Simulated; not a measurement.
## Cl started on an As site in zincblende GaAs, 64 atoms, charge 0

All numbers come from an electronic-structure code (PAW, plane waves, no spin–orbit coupling) at the single k point (¼, ¼, ¼) without its symmetry partners. The atoms were relaxed with PBEsol in a fixed cell; other functionals are single points on those atoms unless said otherwise. The valence top and gap of the host come from its small cell on a dense mesh, with the band extrema sought between the mesh points, lined up by the mean potential, PBEsol gap 0.42 eV, r²SCAN gap 0.99 eV.

Cell: a = 11.320 Å, b = 11.320 Å, c = 11.320 Å, α = 90.00°, β = 90.00°, γ = 90.00°.

Nearest atoms after relaxation, from the placed atom (for vacancies from the middle of the vacant sites): Ga at 2.63 Å, Ga at 2.65 Å, Ga at 2.65 Å, Ga at 2.66 Å.

Chemical potentials μ are those of reference phases of the elements at zero temperature by the same functional (the usual solids, diamond for C, grey Sn, and the molecules H2, N2, O2, F2, Cl2, Br2 and S8).

```
functional  E(defect) − E(host) − Σ nμ + q·E_VBM (eV)  monopole (eV)  alignment (eV)  formation energy at E_F = VBM (eV)  moment (μB)            wall time, shared host
    PBEsol                                       1.29           0.00            0.00                                1.29  0 (no spin)  17 s on NVIDIA H100 (relaxation)
```

Question: Estimate the formation energy and moment that r²SCAN gives on these atoms.

Answer: 1.99 eV at E_F = VBM, moment 0 (no spin).

r²SCAN one-electron levels near the gap (the ten most localised at most), from the host's valence top:

```tsv
level (eV)	spin	filling	atoms sharing it	element of the atom with most weight
1.24	both	2.00	34.1	spread
```

All elements are taken at their own reference at once; growth conditions shift these energies, within the limits that competing phases set.

One k point and a cell of this size can leave errors of several tenths of an eV in such numbers.
